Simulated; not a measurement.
Method: DFT PBE, scalar-relativistic, plane waves, PAW. All cells share a 420 eV cutoff and Γ-centred k meshes spaced about 0.3 Å⁻¹ or finer (0.25 for metals, 2π included). No spin polarisation.

Structures of Y2Hf2F, relaxed with PBE:

A.

```
Y Hf F
1.0
     3.79257    0.00000    0.00000
     0.00000    3.79257    0.00000
     0.00000    0.00000    8.25017
Y Hf F
2 2 1
Direct
  0.00000 0.50000 0.67588
  0.50000 0.00000 0.32412
  0.00000 0.50000 0.07280
  0.50000 0.00000 0.92720
  0.50000 0.50000 0.50000
```

B.

```
Y Hf F
1.0
     3.37595    0.00000    0.00000
    -1.68798    2.92366    0.00000
     0.00000    0.00000   11.65570
Y Hf F
2 2 1
Direct
  0.33333 0.66667 0.30463
  0.00000 0.00000 0.96936
  0.33333 0.66667 0.74283
  0.00000 0.00000 0.53723
  0.33333 0.66667 0.10595
```

With PBE the energies per atom relative to A are: B −12 meV.

Question: What do the differences become with r2SCAN (500 eV) at these PBE geometries?

Answer: The order stays B < A.

```tsv
cell	group	coarse PBE screen (meV/atom, to 10)	PBE, fine mesh (meV/atom)	r2SCAN at the PBE cell (meV/atom)	r2SCAN pressure (GPa)	gap PBE (eV)	gap r2SCAN (eV)
A	P-4m2	0	0	0	-0.5	0.00	0.00
B	P3m1	-10	-12	-12	-0.7	0.00	0.00
```

Energies count from A, gaps are read on the mesh, and pressure is positive in compression.

For metals, differences of a few meV/atom aren't resolved. Spin–orbit coupling, which can matter for Hf, is left out. A magnetic state wasn't ruled out in cells without spin, among them P-4m2. Cells relaxed within their symmetry can be saddle points.

Wall-clock times with 5 atoms in the input, where recorded: r2SCAN single point (2 runs), 48 to 83 s each; PBE cell relaxation (2 runs), 1.8 to 2.2 min each. They ran on one thread of Intel Xeon Platinum 8259CL (Skylake/Cascade Lake). Launch command: `dft run input.yaml --threads 1 --pin off --max-ram 2560MiB --backend cpu --events-out ev --progress --plain --runs-dir out`. The times give a sense of scale, and aren't a controlled comparison. The hosts were shared, and the program was a development build.
